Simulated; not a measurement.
Method: DFT PBE, scalar-relativistic, plane waves, PAW. Cutoff 420 eV, Γ-centred meshes of about 0.25 Å⁻¹ or finer for metals and 0.3 Å⁻¹ for insulators (2π included), Gaussian smearing. No spin polarisation.

Relaxed structures of ZnTe₃P₂Pt, with energies over the first row. Coordination counts P or Te atoms around Pt and Zn (for each partner element, those within 1.25 times its shortest distance or 1.15 times the sum of covalent radii, where it is the nearest in units of that sum or under 1.3; a plus sign parts groups by distance over the sum of covalent radii).

```json
{"#": "1", "form": "R-3m", "sites": "Zn 3a; Te 9e; P 6c; Pt 3b", "V (Å³/atom)": "25.5", "coordination": "Zn 2, Pt 6", "ΔE (meV/atom)": "0"}
{"#": "2", "form": "P4mm", "sites": "Zn 1b; Te 2c, 1b; P 1a, 1a; Pt 1a", "V (Å³/atom)": "24.9", "coordination": "Zn 5, Pt 2+4", "ΔE (meV/atom)": "23"}
```

A further structure, relaxed alike:

```cif
data_structure
_symmetry_space_group_name_H-M 'P 1'
_symmetry_Int_Tables_number 1
_cell_length_a 4.0232
_cell_length_b 4.0232
_cell_length_c 10.3138
_cell_angle_alpha 90.000
_cell_angle_beta 90.000
_cell_angle_gamma 90.000
_cell_volume 166.94
loop_
_atom_site_label
_atom_site_type_symbol
_atom_site_fract_x
_atom_site_fract_y
_atom_site_fract_z
_atom_site_occupancy
Zn1 Zn 0.50000 0.50000 0.00000 1
Te1 Te 0.00000 0.00000 0.24223 1
Te2 Te 0.00000 0.00000 0.75777 1
Te3 Te 0.50000 0.50000 0.50000 1
P1 P 0.50000 0.50000 0.77399 1
P2 P 0.50000 0.50000 0.22601 1
Pt1 Pt 0.00000 0.00000 0.50000 1
```

Question: Where does it fall in the ranking, and at what energy?

Answer: It is the lowest, 175 meV/atom below row 1, with space group P4/mmm (No. 123) and 23.8 Å³/atom. Counting P or Te atoms around Pt and Zn, this cell and row 1 both have Zn 2, Pt 6. Around Zn lie 2 P at 2.33 Å; Te on a site of symmetry 4mm is surrounded by 1 Pt at 2.66 Å and 4 P at 2.85 Å; around P lie 1 Zn at 2.33 Å and 5 Te at 2.83–2.85 Å; Pt is surrounded by 2 Te at 2.66 Å and 4 Te at 2.84 Å; 1 more site not described.

Even the lowest cell shown lies +0.05 eV/atom against the elements' standard structures at this level. For metals, differences of a few meV/atom aren't resolved. These runs have no spin–orbit coupling, which can matter for Pt and Te. With atoms moved at random, the further cell came back, yet its phonons dip to 21i cm⁻¹, so its stability is open. Other cells relaxed within their symmetry can be saddle points. Some candidate types were left out of the draw beforehand, so a known form may be missing.

Wall times, where recorded: PBE cell relaxation (3 runs, 7 atoms), 2.8 to 5.7 min each on one thread; PBE phonon run, 26 min on 3 threads. They ran on Intel Xeon at 2.5 GHz (Skylake/Cascade Lake). Launch command of the longest: `dft run input.yaml --threads 3 --pin off --max-ram 7680MiB --backend cpu --events-out ev --progress --plain --runs-dir out`. This isn't a like-for-like benchmark. The hosts were shared, so the times are rough. The program was a development build.
